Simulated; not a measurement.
Method: DFT PBE, scalar-relativistic, plane waves, PAW. Settings: cutoff 420 eV, Γ-centred meshes spaced at most about 0.3 Å⁻¹ (2π included), Gaussian smearing. No spin polarisation.

Temperature and zero-point effects are left out.

Task: Which of these relaxed structures of PdPt3Se8 is the lowest in energy?
A.

```cif
data_structure
_symmetry_space_group_name_H-M 'P-1'
_symmetry_Int_Tables_number 2
_cell_length_a 5.7512
_cell_length_b 5.9138
_cell_length_c 9.3335
_cell_angle_alpha 89.638
_cell_angle_beta 89.771
_cell_angle_gamma 89.970
_cell_volume 317.43
loop_
_atom_site_label
_atom_site_type_symbol
_atom_site_symmetry_multiplicity
_atom_site_Wyckoff_symbol
_atom_site_fract_x
_atom_site_fract_y
_atom_site_fract_z
_atom_site_occupancy
Pd1 Pd 1 e 0.50000 0.50000 0.00000 1
Pt1 Pt 1 a 0.00000 0.00000 0.00000 1
Pt2 Pt 1 f 0.50000 0.00000 0.50000 1
Pt3 Pt 1 g 0.00000 0.50000 0.50000 1
Se1 Se 2 i 0.88650 0.12101 0.58004 1
Se2 Se 2 i 0.61264 0.87922 0.07952 1
Se3 Se 2 i 0.38746 0.37894 0.42000 1
Se4 Se 2 i 0.11080 0.62231 0.91980 1
```

B.

```cif
data_structure
_symmetry_space_group_name_H-M 'P-3m1'
_symmetry_Int_Tables_number 164
_cell_length_a 7.5010
_cell_length_b 7.5010
_cell_length_c 6.2824
_cell_angle_alpha 90.000
_cell_angle_beta 90.000
_cell_angle_gamma 120.000
_cell_volume 306.12
loop_
_atom_site_label
_atom_site_type_symbol
_atom_site_symmetry_multiplicity
_atom_site_Wyckoff_symbol
_atom_site_fract_x
_atom_site_fract_y
_atom_site_fract_z
_atom_site_occupancy
Pd1 Pd 1 a 0.00000 0.00000 0.00000 1
Pt1 Pt 3 e 0.00000 0.50000 0.00000 1
Se1 Se 2 d 0.33333 0.66667 0.79170 1
Se2 Se 6 i 0.33421 0.16710 0.79210 1
```

Result: B. The other, A, lies 66 meV/atom higher. Forms: B P-3m1; A P-1. Counting Se atoms around Pd and Pt (those within 1.25 times the shortest such distance or 1.15 times the sum of covalent radii, 1.27 where that leaves under three): B has Pd 6, Pt 6; A has Pd 4, Pt 4. A holds Se–Se pairs (shortest 2.43 Å); in B the shortest Se–Se distance is 3.39 Å. Both come from invented guesses. Shaken at random and relaxed again, B came back.

Weakly bound directions are ill-defined at this level, which has no dispersion term (P-3m1, P-1), and this can change margins and order among such cells. Spin–orbit coupling, which can matter for Pt, is left out. Cells without such a test can be saddle points. Some candidate types were left out of the draw beforehand, so a known form may be missing.
